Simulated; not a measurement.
# Eigenvalues along a path: MgF₂ (1T layer)

```
Mg F
1.0
     3.20413    0.00000    0.00000
    -1.60206    2.77486    0.00000
     0.00000    0.00000   17.88350
Mg F
1 2
Direct
  0.00000 0.00000 0.50000
  0.33333 0.66667 0.55266
  0.66667 0.33333 0.44734
```

The layer was relaxed from a prototype, whose stability wasn't tested.

Computed with an electronic-structure code; functional PBE, scalar-relativistic. Settings: a Γ-centred 12×12×1 k mesh, Fermi–Dirac smearing of 0.02 eV, no spin polarisation. Methods: LAPW: all electrons, basis error target 1 meV/atom.

This run: both vectors of the relaxed plane scaled by 1.03.

Path points, in fractions of the reciprocal vectors: Γ (0.000, 0.000, 0.000), M (0.500, 0.000, 0.000), K (0.333, 0.333, 0.000). Levels in eV from the valence-band top; bands 5 to 14, counted from the lowest band of the run. The gap is 7.00 eV.

```
# k(1/Å) point b5 b6 b7 b8 b9 b10 b11 b12 b13 b14
0.000 Γ -19.98 -19.24 -1.78 -1.03 -1.03 -0.42 -0.42 -0.21 7.00 8.74
0.283 - -19.93 -19.25 -1.79 -1.31 -1.08 -0.59 -0.44 -0.09 7.49 9.04
0.566 - -19.79 -19.27 -2.02 -1.75 -1.21 -0.74 -0.49 -0.01 8.71 9.90
0.849 - -19.62 -19.32 -2.46 -2.00 -1.32 -0.62 -0.54 -0.09 10.31 11.25
1.132 M -19.52 -19.36 -2.65 -2.09 -1.37 -0.56 -0.44 -0.23 11.99 12.00
1.296 - -19.52 -19.37 -2.62 -2.07 -1.45 -0.64 -0.40 -0.21 12.06 12.14
1.459 - -19.49 -19.37 -2.52 -2.04 -1.66 -0.78 -0.35 -0.18 12.25 12.53
1.622 - -19.46 -19.39 -2.38 -2.01 -1.90 -0.91 -0.29 -0.18 12.49 13.05
1.786 K -19.42 -19.42 -2.28 -2.02 -2.02 -0.96 -0.22 -0.22 12.66 13.54
2.113 - -19.55 -19.34 -2.34 -2.06 -1.70 -0.81 -0.43 -0.09 11.20 12.09
2.439 - -19.74 -19.28 -2.06 -1.85 -1.38 -0.64 -0.59 0.00 9.20 10.28
2.766 - -19.91 -19.25 -1.80 -1.37 -1.12 -0.61 -0.46 -0.07 7.64 9.13
3.093 Γ -19.98 -19.24 -1.78 -1.03 -1.03 -0.42 -0.42 -0.21 7.00 8.74
```

The run behind this (3 atoms in its input) took 32 s of wall time on 2 threads of Intel Xeon at 2.7 GHz, with a peak memory of 0.76 GiB. Launch command: `dft run input.yaml --threads 2 --pin off --max-ram 4096MiB --backend cpu --events-out ev --progress --plain --runs-dir out`. The host was shared with other jobs. The program was a development build.
